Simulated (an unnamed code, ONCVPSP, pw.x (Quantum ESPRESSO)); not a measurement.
**pw.x on fcc Al: one setting changed**

Potential: optimised norm-conserving Vanderbilt (ONCV), ONCVPSP 4.0.1.1 (patched build), PBEsol; core [Ne], reference 3s2 3p1; waves: 3s: rc 1.75 bohr, ncon 4, nbas 9, qcut 4.4 1/bohr, 2 projectors, debl 2.4 Ha; 3p: rc 2.10 bohr, ncon 4, nbas 7, qcut 4.7 1/bohr, 2 projectors, debl 0.8 Ha; local part: polynomial inside 1.45 bohr (lpopt 5, dvloc0 0 Ha); core correction: Teter function fitted to the true core (icmod 2), fcfact 0.5.

The reference run (k-mesh 14³, cutoffs 50/200 Ry, Fermi–Dirac 0.01 Ry, mixing_beta 0.4, conv_thr 1e-9, no spin) gives 0.11 GPa at 16.207 Å³/atom, where all-electron LAPW gives -0.16 GPa. This run, with its own iteration cap, changes nbnd to 1, a wrong or extreme entry chosen on purpose.

```
&control
  calculation='scf', prefix='x', pseudo_dir='./', outdir='./tmp', tstress=.true., disk_io='none'
/
&system
  ibrav=0, nat=1, ntyp=1, ecutwfc=50, ecutrho=200, nbnd=1,
  occupations='smearing', smearing='fd', degauss=0.01
/
&electrons
  conv_thr=1e-09, mixing_beta=0.4, electron_maxstep=70
/
ATOMIC_SPECIES
Al 1.0 Al.UPF
CELL_PARAMETERS angstrom
  0.00000000 2.00858807 2.00858807
  2.00858807 0.00000000 2.00858807
  2.00858807 2.00858807 0.00000000
ATOMIC_POSITIONS crystal
Al 0.0000 0.0000 0.0000
K_POINTS automatic
14 14 14 0 0 0
```

```bash
pw.x < Al.scf.in > Al.scf.out
```

Task: How does the run end?

Result: It stops with "setup: too few bands". There must be at least as many bands as half the electrons, and more with smearing.

```
Error in routine setup (1):
     too few bands
```

The run took about 0.1 s on one core of a shared host (Neoverse-N1, 64 threads, 124 GiB, load 58).

Quantum ESPRESSO was version 7.5.
